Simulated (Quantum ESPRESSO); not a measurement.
The system is Ni2C, a slab with vacuum.

```
Ni C
1.0
     2.49200    0.00000    0.00000
    -1.24600    2.15814    0.00000
     0.00000    0.00000   21.15200
Ni C
4 2
Direct
  0.00000 0.00000 0.30730
  0.33333 0.66667 0.40346
  0.66667 0.33333 0.49962
  0.00000 0.00000 0.59578
  0.00000 0.00000 0.69270
  0.33333 0.66667 0.69270
```

The cell was built by a generator and needn't be a form met in nature.

Base run:

```yaml
Program: Quantum ESPRESSO 7.5
Functional: rev-vdW-DF2
Potentials_or_basis: SSSP 1.3 efficiency PBE
Cutoff: 748 eV
Density_cutoff: 5987 eV
k_mesh: 10 × 10 × 1
Occupations: cold, width 0.15 eV
Spin: collinear spin, ferromagnetic start
Starting_moments: "[1.0, 1.0, 1.0, 1.0, 0.0, 0.0] μB"
```

Its results: band gap on the k mesh none (metal or under the smearing width); net moment 2.65 μB per cell; site moments Ni +0.74, +0.76, +0.71, +0.55; C -0.01, +0.02 μB; largest force 0.477 eV/Å.

**Question.** The run is repeated on the same cell with these changes: functional from rev-vdW-DF2 to PBE. What comes out?

**Answer.** Band gap on the k mesh none (metal or under the smearing width); net moment 2.75 μB per cell; site moments Ni +0.78, +0.79, +0.74, +0.57; C -0.01, +0.02 μB; largest force 0.388 eV/Å.

Caveats: the potentials were made for another functional, which shifts forces and pressure (some runs).

Not every run made on this cell is shown here.

Wall-clock times with 6 atoms in the input: PBE single point, 16 min on one thread of Intel Xeon Platinum 8259CL (Skylake/Cascade Lake); rev-vdW-DF2 single point, 28 min on one thread of AMD EPYC 7571. Launch command: `OMP_NUM_THREADS=1 pw.x -in pw.in > pw.out`. The times give a sense of scale, and aren't a controlled comparison. The hosts were shared with other jobs, which can slow a run.
